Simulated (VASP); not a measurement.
SnO2: electric field gradients with PBE

The system is SnO2.

```
CELL_PARAMETERS angstrom
0.00000 2.57171 2.57171
2.57171 0.00000 2.57171
2.57171 2.57171 0.00000
ATOMIC_POSITIONS crystal
Sn 0.00000 0.00000 0.00000
O 0.25000 0.25000 0.25000
O 0.75000 0.75000 0.75000
```

Measurements of this composition are mostly on another form, of space group No. 136.

```
Program                : VASP 6.6.1
Task                   : electric field gradients
Functional             : PBE
Potentials or basis    : VASP PAW PBE potentials, release 64 (Sn_d, O)
Cutoff                 : 520 eV
k mesh                 : 11 × 11 × 11
Occupations            : fermi-dirac, width 0.05 eV
Spin                   : no spin polarisation
Dipole correction      : no
Further INCAR settings : ALGO = Normal; EDIFF = 1e-08; NBANDS = 20
```

| Quantity | Value |
| --- | --- |
| Pressure | 0.5 GPa |
| Band gap on the k mesh | none (metal or under the smearing width) |

Levels at points of the mesh, in eV from the Fermi level:
```tsv
k point	band 11	band 12	band 13	band 14	band 15	band 16
(0.00, 0.00, 0.00)	-1.48	-1.48	-1.48	-0.32	6.82	6.82
```

Electric field gradients, principal values (V/Å²):
| atom | Vxx | Vyy | Vzz |
| --- | --- | --- | --- |
| 1 Sn | -0.002 | -0.002 | 0.004 |
| 2 O | -0.001 | 0.001 | 0.001 |
| 3 O | -0.001 | 0.001 | 0.001 |

It took 38 s on 1 thread of Intel(R) Xeon(R) Platinum 8488C (Sapphire Rapids) (shared host), peak memory 0.17 GiB.
